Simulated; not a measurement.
Input

```yaml
crystal:
  lattice:
    - [2.2470769393, -3.7911551056, 0.0]
    - [2.2470769393, 3.7911551056, 0.0]
    - [0.0, 0.0, 4.4831926866]
  atoms:
    - { symbol: Ga, position: [0.8443628362, 0.1556371638, 0.0859373136] }
    - { symbol: Ga, position: [0.6556371638, 0.3443628362, 0.5859373136] }
    - { symbol: Ga, position: [0.1556371638, 0.8443628362, 0.9140626864] }
    - { symbol: Ga, position: [0.3443628362, 0.6556371638, 0.4140626864] }
hamiltonian:
  xc: lda
  pseudopotentials:
    kind: paw
    paw:
      Ga: "pseudopotentials/Ga.paw"
basis:
  ecutwfc: 420
  fft_grid_basis: typed
kpoints:
  mp_grid: { grid: [11, 11, 10], shift: [0, 0, 0] }
magnetization:
  spin_polarized: false
scf:
  occupations: { method: fermi_dirac, width: 0.1 }
output:
  stress: true
```

Output

```
Warning: the record states the generating functional pbe (its physics header spells it `PBE`), which answers neither for hamiltonian.xc's functional nor for the lda family's — results may be inconsistent (PPs are generated against a specific XC)
Engine: dft, x86_64-unknown-linux-gnu
Pseudopotentials: kind: paw
Pseudopotential: Ga, paw, valence charge 13, recommended cutoff 420 eV (normal) 
Functional definition: SPW92
  exchange = slater_x
  correlation = pw_c
Crystal: 4 atoms, lattice volume = 76.385 Å³
Basis set: ecut = 420 eV, 1517 PW (Γ)
Bands: 30, of which v1, the nominal top of the filled ones, is band 26 counted from 1 (25 counted from 0)
Symmetry: 8 space group operations
Space group: Cmce (ITA 64), of the structure as read, at distance tolerance 4.2e-5 Å
k-points: 216 of 1210
Non-local potential: Ga, projectors of the file, l = 0: 2, l = 1: 2, l = 2: 3, l = 3: 1
PAW form: soft (Blöchl's): semilocal exchange-correlation on the pseudo side does not see the compensation charge
PAW frozen core: Ga, regenerated for the run's functional, and the local potential with it (the file was generated under x = pbe(κ = 0.804, μ = 0.2195149727645171), c = pbe(β = 0.06672455060314922))
PAW one-centre angular grid: Ga, 590 points (default); XC on 64 Gauss nodes
Initial density: superposition of atomic densities (neutral atoms: chi_scale 0, normalization atom), corrected by the library's trained network
Initial wavefunctions: pseudopotential atomic-orbital guess
Functional: x = slater, c = lda
SCF iter   1: F=—  HF=-14827.920348 eV  |F-HF|=—  |Δ(HF+E_count)|=         —  Δρ=5.66e-3  dr2=8.39e-3  ethr=1.77e-3  ⟨swp⟩=5.5  Hψ=23814  notcnv=0
SCF iter   2: F=—  HF=-14827.916986 eV  |F-HF|=—  |Δ(HF+E_count)|=   3.36e-3  Δρ=2.76e-3  dr2=2.90e-3  ethr=1.61e-5  ⟨swp⟩=2.1  Hψ=13254  notcnv=0
SCF iter   3: F=—  HF=-14827.916411 eV  |F-HF|=—  |Δ(HF+E_count)|=   5.75e-4  Δρ=1.14e-3  dr2=5.08e-4  ethr=5.58e-6  ⟨swp⟩=2.2  Hψ=12113  notcnv=0
SCF iter   4: F=—  HF=-14827.916224 eV  |F-HF|=—  |Δ(HF+E_count)|=   1.87e-4  Δρ=2.68e-4  dr2=5.53e-5  ethr=9.78e-7  ⟨swp⟩=2.0  Hψ=10833  notcnv=0
SCF iter   5: F=—  HF=-14827.916203 eV  |F-HF|=—  |Δ(HF+E_count)|=   2.03e-5  Δρ=9.98e-5  dr2=4.28e-6  ethr=1.06e-7  ⟨swp⟩=2.0  Hψ=12114  notcnv=0
SCF iter   6: F=—  HF=-14827.916202 eV  |F-HF|=—  |Δ(HF+E_count)|=   1.38e-6  Δρ=2.37e-5  dr2=6.58e-7  ethr=8.23e-9  ⟨swp⟩=2.0  Hψ=10813  notcnv=0
SCF iter   7: F=-14827.916202 eV  HF=-14827.916202 eV  |F-HF|=5.17e-8  |Δ(HF+E_count)|=   3.27e-9  Δρ=6.66e-6  dr2=4.62e-8  ethr=1.92e-10  ⟨swp⟩=2.9  Hψ=26052  notcnv=0
SCF 1 converged in 7 iterations: F = -14827.916202 eV  dr2 = 4.62e-8
SCF converged after 7 iterations
Free energy (F): -14827.916202 eV
Harris-Foulkes:  -14827.916202 eV  (|F-HF|=5.17e-8)
Internal energy: -14827.889048 eV  (E = F + TS)
E sigma→0 (E₀):  -14827.902625 eV
Entropy (-TS):   -0.027154 eV (-6.788 meV/atom)
Fermi energy:    8.982637 eV
--- Per-component energies (eV) ---
  E_band       = -185.681198
  E_kinetic    = 464.212977
  E_local      = -7539.555166  (includes V_loc(G=0)·N_el)
  E_nonlocal   = 1697.997503
  E_hartree    = 3533.187974
  E_xc         = -277.367808
  E_vxc        = -236.677442  (∫ρ·V_xc dr)
  E_paw        = -7640.946351  (= ΣΔE_a)
  E_vpaw       = -1638.038324  (= ΣTr[D̂ρ^β])
  E_aug_tail   = -0.000457  (compensation charges beyond the density's cutoff)
  E_ewald      = -5072.331641
  E_core_change = 6.913920  (= ΣΔE_core)
  E_smearing   = -0.027154  (= −TS)
  E_closure    = -0.000000  (closes the sum)
  Σ components = -14827.916202   (vs F -14827.916202, Δ=0.00e0)
--- Stress (GPa, compression-positive) ---
       -2.269156       0.000000       0.000000
        0.000000      -2.388351       0.000000
        0.000000       0.000000      -2.358766
  P = ⅓ Tr σ = -2.3388 GPa (-23.388 kbar)
```

Run time: the run behind this (4 atoms in its input) took 26 s of wall time on one thread (processor not recorded). The program was a development build.
